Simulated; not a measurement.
Two states of FeF3

```
Fe F
1.0
     3.94203    0.00000    0.00000
     0.00000    3.94203    0.00000
     0.00000    0.00000    7.88407
Fe F
2 6
Direct
  0.00000 0.00000 0.00000
  0.00000 0.00000 0.50000
  0.50000 0.00000 0.00000
  0.50000 0.00000 0.50000
  0.00000 0.50000 0.00000
  0.00000 0.50000 0.50000
  0.00000 0.00000 0.25000
  0.00000 0.00000 0.75000
```

The numbers come from plane-wave PAW DFT: PBE, with U_eff = 3.31 eV on Fe d (all-electron-ortho-atomic projectors), 420 eV, 6×6×3 Γ-centred k points, fermi-dirac occupations (width 0.0437 eV). Nothing was relaxed.

State A: Fe1 up, Fe2 up (collinear spin). State B: Fe1 down, Fe2 up (collinear spin).

Question: Which state is lower, and how do they differ?

Answer: State B is lower by 17.3 meV an atom at zero smearing.

| state | free energy (meV/atom) | largest moment in a small sphere (μB) | net moment (μB/cell) | gap on mesh (eV) | pressure (GPa) | largest force (eV/Å) |
| --- | --- | --- | --- | --- | --- | --- |
| A | 17.3 | 4.08 | 10.00 | 1.71 | -1.6 | 0.00 |
| B | 0.0 | 4.05 | 0.00 | 1.73 | -2.0 | 0.00 |

Origin: a known structure type with other elements, at an estimated volume, so it need not be a known compound. Caveats: gaps of Fe, Co and Ni magnets come out low on these datasets; an odd or shifted mesh can miss the band edges, so this level's true gap may be smaller.

Timing: of two timed runs behind this (inputs of 8 atoms), the shorter took 42 s of wall time and the longer 1.8 min, on one thread (processor not recorded). The program was a development build.
